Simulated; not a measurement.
# Hf₂S (I4/mcm)

All numbers below come from DFT PBE, scalar-relativistic, plane waves, PAW.

Cutoff 420 eV; k points 10×10×10 on the computed 6-atom cell (Γ-centred); Gaussian smearing, width 0.10 eV; no spin polarisation.

The structure is relaxed at this level of theory with its symmetry kept, and needn't be the ground state of this composition.

```
Hf S
1.0
    -3.07733    3.07733    2.86825
     3.07733   -3.07733    2.86825
     3.07733    3.07733   -2.86825
Hf S
4 2
Direct
  0.16404 0.66404 0.82807
  0.66404 0.83596 0.50000
  0.83596 0.33596 0.17193
  0.33596 0.16404 0.50000
  0.75000 0.75000 0.00000
  0.25000 0.25000 0.00000
```

(1) Formation energy from the elements' standard states (uncorrected)?

(2) Kohn–Sham band gap?

(3) Density of states at the Fermi level?

(4) Orbital (Löwdin) character within 0.5 eV of the Fermi level?

(5) Bader charge by site (e)?

Spin-orbit coupling is left out, which matters for the bands of heavy elements.

Answers

(1) -0.869 eV/atom.

(2) none (metal).

(3) 3.9 states/eV per cell.

(4) Hf 5d 82 %, unprojected 6 %.

(5) Hf (4 in the cell) 0.76, S (2 in the cell) -1.53.

The cell was found from a structure generator's guess, not taken from experiment. Löwdin shares on free-atom orbitals overweight diffuse shells.

Wall time of the runs with 6 atoms in the input, where recorded: PBE single point, 1.9 min; PBE cell relaxation, 2 min. They ran on one thread of Intel Xeon Platinum 8488C (Sapphire Rapids). Each time covers all that its run computed. The hosts were shared, so the times are rough. The program was a development build.
